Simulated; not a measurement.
Crystal: TePt.

```xyz
2
Lattice="0.0000 3.2450 3.2450 3.2450 0.0000 3.2450 3.2450 3.2450 0.0000" Properties=species:S:1:pos:R:3 pbc="T T T"
Pt    0.0000    0.0000    0.0000
Te    1.6225    1.6225    1.6225
```

Measurements of this composition are mostly on another form, of space group No. 166.

* Program: an electronic-structure code
* Task: relaxation of cell and atoms
* Functional: B3LYP
* Potentials or basis: built-in PAW
* Cutoff: 420 eV (not typed: the program's choice for these potentials)
* k mesh: 4 × 4 × 4
* Occupations: fermi-dirac, width 0.05 eV
* Spin: no spin polarisation

At the start: volume 34.17 Å³/atom.

Task: Where does the relaxation end?

Result: It ends after 6 steps and the volume is 28.32 Å³/atom (-17.1 %); space group F-43m (No. 216, to 0.05 Å).

Step by step:
```tsv
step	energy change (eV)	largest force (eV/Å)	volume (Å³)
1	0.0000	0.0000	68.34
2	-0.3939	0.0000	58.83
3	-0.4088	0.0000	55.55
4	-0.4139	0.0000	56.72
5	-0.4139	0.0000	56.64
6	-0.4114	0.0000	56.64
```

Final structure:
```
CELL_PARAMETERS angstrom
0.00000 3.04816 3.04816
3.04816 0.00000 3.04816
3.04816 3.04816 0.00000
ATOMIC_POSITIONS crystal
Pt 0.00000 0.00000 0.00000
Te 0.25000 0.25000 0.25000
```

Caveat: the k mesh is coarse (spacing up to 0.42 Å⁻¹), so the values aren't converged, least of all with exact exchange; the volume moved by over 15 %; the plane-wave basis is chosen anew once the cell has moved, so the energies of steps on either side of that aren't comparable; the PAW data sets come from PBE, with cores solved anew for the run's functional, which leaves a small shift of forces and pressure.

Run time: the B3LYP cell relaxation behind this (2 atoms in its input) took 46 s of wall time on one NVIDIA H100 GPU, with 2 threads of AMD EPYC 7R13 (Zen 3). The host was shared, so the time is rough. The program was a development build.
